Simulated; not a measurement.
The elements of this relaxed trial crystal are hidden behind letters.

```
lattice vectors (Å)
   4.0632    0.0000    0.0000
  -2.0316    3.5188    0.0000
   0.0000    0.0000    4.9716
fractional positions
X 0.0000 0.0000 0.0000
X 0.6667 0.3333 0.3296
X 0.3333 0.6667 0.6704
Z 0.6667 0.3333 0.8325
Z 0.3333 0.6667 0.1675
Q 0.0000 0.0000 0.5000
```

The calculation used DFT PBE, scalar-relativistic, plane waves, PAW. Plane waves to 420 eV, a 12×12×8 mesh through Γ for the 6-atom cell and 0.10 eV Gaussian smearing; collinear spin.

```
Space group                                : P-3m1 (No. 164)
Conventional cell                          : a = 4.063 Å, c = 4.972 Å
Volume per atom                            : 11.85 Å³
Density                                    : 6.02 g/cm³
Energy over the elements                   : −0.59 eV/atom
Gap on the 12×12×8 mesh of the 6-atom cell : 0 eV (a metal)
Net moment per atom                        : 0.21 μB
```

Energies are uncorrected and count from the elements' standard states at the same level.

Question: X is a p-block element of period 3, Z is a d-block element of period 4 and Q is a d-block element of period 4. Which elements are they?

Answer: X = Al, Z = Co, Q = Ni, so the formula is Al3Co2Ni. Density times volume gives a mean mass of 6.02 × 11.85/1.6605 = 43.0 u per atom, and this set has 42.9 u. Around Al on a site of symmetry -3m lie 2 Ni at 2.49 Å, 6 Co at 2.49 Å and 6 Al at 2.86 Å; around Co lie 8 Al at 2.47–2.50 Å, 3 Ni at 2.87 Å and 3 Co at 2.88 Å; around Ni lie 8 Al at 2.49 Å and 6 Co at 2.87 Å; 1 more site not described. Other sets within the hints have nearly the same mass, so mass alone doesn't settle it; this one was computed.

The magnetic state reached may not be the lowest. A later test with randomly moved atoms came back to the same energy, though modes that don't fit the test's cell weren't probed.

Wall time of the runs with 6 atoms in the input, where recorded: PBE single point, 1.7 s; PBE cell relaxation, 11 s. They ran on 4 threads of AMD EPYC 9R45 (Zen 5). Launch command: `dft run input.yaml --threads 4 --pin off --max-ram 8192MiB --backend cpu --events-out ev --progress --plain --runs-dir out`. Each time covers all that its run computed. The hosts were shared, and the program was a development build.
